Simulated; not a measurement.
The cell is MoGe2N4 as a MoSi2N4-type monolayer; cell and atoms were relaxed with r2SCAN. The sheet's in-plane cell has a = 2.999 Å, b = 2.999 Å (γ = 120.0°), and its outermost atoms lie 7.32 Å apart along the normal. Around Mo lie 6 N at 2.11 Å; around N lie 1 Ge at 1.85 Å and 3 Mo at 2.11 Å; around Ge lie 4 N at 1.83–1.85 Å; around N lie 3 Ge at 1.83 Å.

```yaml
crystal:
  lattice:
    - [2.99877, 0.00000, 0.00000]
    - [-1.49939, 2.59701, 0.00000]
    - [0.00000, 0.00000, 38.90928]
  atoms:
    - { symbol: Mo, position: [0.00000, 0.00000, 0.33411] }
    - { symbol: N, position: [0.33333, 0.66667, 0.36526] }
    - { symbol: N, position: [0.33333, 0.66667, 0.30296] }
    - { symbol: Ge, position: [0.33333, 0.66667, 0.41292] }
    - { symbol: Ge, position: [0.33333, 0.66667, 0.25530] }
    - { symbol: N, position: [0.66667, 0.33333, 0.42819] }
    - { symbol: N, position: [0.66667, 0.33333, 0.24003] }
```
Periodic in the plane only; c spans the vacuum.

3 runs of a plane-wave code on this cell differ in the functional (and in the settings that go with it). Levels are in eV from each run's valence top; v1 is the last filled band, c1 the first empty one.

Run A, mean stress -3.2 N/m (compression positive):
```tsv
point	v5	v3	v1	c1	c2	c3
Γ	-3.44	-3.06	0.00	3.84	4.00	4.29
M	-4.69	-2.69	-1.23	3.98	3.99	4.00
K	-4.95	-3.26	-0.61	2.10	4.94	5.86
```

Run B, mean stress +6.1 N/m (compression positive):
```tsv
point	v5	v3	v1	c1	c2	c3
Γ	-3.02	-2.68	-0.02	2.18	2.24	2.75
M	-4.11	-2.25	-1.03	2.41	2.50	2.53
K	-4.35	-2.62	-0.63	1.06	3.28	3.98
```

Run C, mean stress -3.1 N/m (compression positive):
```tsv
point	v5	v3	v1	c1	c2	c3
Γ	-3.41	-3.04	0.00	3.14	3.29	3.58
M	-4.63	-2.65	-1.20	3.26	3.28	3.29
K	-4.90	-3.21	-0.62	1.44	4.22	5.12
```

Question: Match the runs to PBE, HSE06, PBE0.

Answer: A is PBE0, B is PBE, C is HSE06. In order of the gap: PBE 1.06, HSE06 1.44, PBE0 2.10 eV.

Spin-unpolarised throughout. Whether this structure exists isn't addressed.

Spin-orbit coupling is left out.

The stress of a hybrid is loosely converged in these runs.

The meshes of the hybrids are coarse, so their gaps aren't converged to the digits shown.

For some runs the program warns that the potential is rough where the density is thin, which bears on empty states near the vacuum.

Wall-clock times with 7 atoms in the input: PBE band structure, 10 s; PBE relaxation, 41 s; r2SCAN relaxation, 55 s; HSE06 single point, 1.8 min; PBE0 single point, 1.9 min. They ran on 4 threads of Arm Neoverse V2. Launch command: `dft run input.yaml --threads 4 --pin off --max-ram 5529MiB --backend cpu --events-out ev --progress --plain --runs-dir out`. This isn't a like-for-like benchmark. The hosts were shared with other jobs. The program was a development build.
